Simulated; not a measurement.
**GdMg3 (AuCu3-type structure)**

Level of theory: DFT, PBE+U (U_eff = 6 eV on Gd 4f), scalar-relativistic, collinear spin; plane waves to 420 eV with PAW datasets, 6×6×3 k-mesh, Gaussian smearing of 0.05 eV. The datasets are the program's generated set soft_2.

```xyz
8
Lattice="4.6971 0.0000 4.6971 0.0000 4.6971 4.6971 0.0000 0.0000 9.3941" Properties=species:S:1:pos:R:3 pbc="T T T"
Gd    0.0000    0.0000    0.0000
Mg    0.0000    2.3485    2.3485
Mg    2.3485    2.3485    9.3941
Mg    2.3485    0.0000    2.3485
Gd    0.0000    0.0000    4.6971
Mg    0.0000    2.3485    7.0456
Mg    2.3485    2.3485    4.6971
Mg    2.3485    0.0000    7.0456
```

The start was a prototype's sites filled with these elements. The Crystallography Open Database lists the compound in space group Fm-3m, so this is a trial structure.

Magnetic state: antiferromagnetic, site spin moments Gd 7.54, -7.54 μB.

The geometry was relaxed with PBE+U and stays fixed; the gap of the first row includes a band path, the others are on their meshes. A negative pressure means that the level wants a smaller cell.

```tsv
level	k-mesh	gap (eV)	P (GPa)	largest spin moment (μB)	f electrons (Löwdin)
PBE+U (U_eff = 6 eV on Gd 4f)	6×6×3	metal	0.0	7.54	7.00
PBE+U (U_eff = 1 eV on Gd 4f)	6×6×3	metal	-0.1	7.47	7.04
```

(1) Give the gap, the largest spin moment and the pressure for PBE+U (U_eff = 3 eV on Gd 4f) (6×6×3).

(2) What do the gap, the largest spin moment and the pressure become under PBE+U (U_eff = 6 eV on Gd 4f) with spin–orbit coupling, moments started along [001] (6×6×3)?

Answers:

(1) Gap zero (metallic), pressure -0.1 GPa, largest spin moment 7.52 μB.

(2) Gap zero (metallic), pressure -0.1 GPa, largest spin moment 6.98 μB.

**Reading the ladder.**

From U = 1 to 6 eV on Gd the pressure goes from -0.1 to 0.0 GPa, the crystal stays metallic, and the largest spin moment goes from 7.47 to 7.54 μB.

Site moments are integrated over atomic spheres, and over Gaussian weights of 0.5 Å with spin–orbit coupling, which catches less, so rows with and without it don't compare exactly; the coupling itself also lowers spin moments.

The run wasn't fully tested for a lower electronic state.

Pressures are a third of the stress tensor's trace.

Timing: 11 of the runs behind this (inputs of 8 atoms) took 11 s to 3.5 min of wall time each (median 12 s), on 2 threads of Arm Neoverse V2. For example: PBE+U single point (9 runs), 11 to 13 s each; PBE+U single point with spin-orbit coupling, 3 min. Launch command: `dft run input.yaml --threads 2 --pin off --max-ram 2662MiB --backend cpu --events-out ev --progress --plain --runs-dir out`. This isn't a like-for-like benchmark. The hosts were shared with other jobs. The program was a development build.
